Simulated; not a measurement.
Na3P, a known structure type with other elements, at an estimated volume

```
CELL_PARAMETERS angstrom
5.05271 0.00000 0.00000
-2.52635 4.37578 0.00000
0.00000 0.00000 8.91970
ATOMIC_POSITIONS crystal
P 0.33330 0.66670 0.25000
P 0.66660 0.33330 0.75000
Na 0.00000 0.00000 0.25000
Na 0.00000 0.00000 0.75000
Na 0.33330 0.66670 0.58300
Na 0.66660 0.33330 0.08300
Na 0.33330 0.66670 0.91700
Na 0.66670 0.33340 0.41700
```

The numbers come from plane-wave PAW DFT: r2SCAN, no spin polarisation, 500 eV, 8×8×4 Γ-centred k points, fermi-dirac occupations (width 0.1149 eV). Nothing was relaxed.

Task: What is the band gap?

Result: The gap is 0.83 eV, direct at the points sampled. A semilocal functional usually gives too small a gap.

Task: Is it stable against the elements?

Result: -0.46 eV an atom against the elements' usual phases (free molecules for gases, crystals otherwise, with no correction for O₂ or N₂), so it is bound against them; other compounds may still compete. Relaxing would lower it.

Task: Where is the largest force?

Result: The largest is on Na5 (and as large on other atoms): 0.12 eV/Å, components (0.00, 0.00, -0.12). It makes 0° with the line to a nearest neighbour, P1 at 2.97 Å, pointing towards it.

Task: How is the charge shared?

Result: Bader charges in e: Na +0.78, P -2.33. In the mean Na gives up most and P takes most.

Task: What does the stress say?

Result: The pressure is -1.6 GPa (compression positive), so with the atoms held at these fractions the cell would first shrink.

Origin: a known structure type with other elements, at an estimated volume, so it need not be a known compound.

Timing: the run behind this (8 atoms in its input) took 91 s of wall time on one thread (processor not recorded). The program was a development build.
